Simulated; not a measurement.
What DFT gives for CdBr₂

```
Br Cd
1.0
     2.02436    3.40464    0.06046
    -1.96137    3.36827    0.13294
    -0.13519   -2.08170    6.33461
Br Cd
2 1
Cartesian
  1.6539 1.2061 6.1399
  -0.1406 0.1475 5.0103
  0.3095 4.4874 1.6993
```

Single point with LDA, no spin polarisation. Cutoff 420 eV, PAW datasets, 5×5×3 (shifted by 0, 0.5, 0 steps) k mesh, gaussian filling (width 0.102 eV).

(1) Describe some of the short contacts.

(2) Which atom feels the largest force, and which way?

(3) What is the formation energy?

(4) Is the cell too large or too small?

(5) Is there a gap?

Origin: a cell with a point defect, so it need not be a known compound. Caveats: many states at the Fermi level without spin polarisation, so a magnetic state may lie lower; the k mesh is coarse if the cell is a metal; atoms or cell far from equilibrium.

It took 27 s on 2 threads of Arm Neoverse N1 (shared host), peak memory 0.43 GiB, starting from a saved density. The time holds forces, stress, Bader, DOS, ELF.

Answers

(1) Br–Br at 2.37 Å: least valence density 0.60 e/Å³ and ELF 0.43 there. Br–Cd at 2.69 Å: least valence density 0.34 e/Å³ and ELF 0.23 there. Both are smooth PAW fields, read partly inside the augmentation spheres.

(2) The largest is on Br2: 3.87 eV/Å, components (-0.70, 0.01, -3.81). It makes 127° with the line to a nearest neighbour, Br1 at 2.37 Å.

(3) 0.82 eV an atom against the elements' usual phases (free molecules for gases, crystals otherwise, with no correction for O₂ or N₂), so at this geometry it isn't bound against them. Relaxing would lower it.

(4) The pressure is 10.3 GPa (compression positive), so with the atoms held at these fractions the cell would first expand; the forces are large, so a full relaxation may end otherwise. The principal stresses 3.9, 10.5, 16.6 GPa differ, so its shape would change too.

(5) It is a metal, with about 2.5 states/eV a cell as the mean within 0.25 eV of the Fermi level, mostly Br p (79 %).
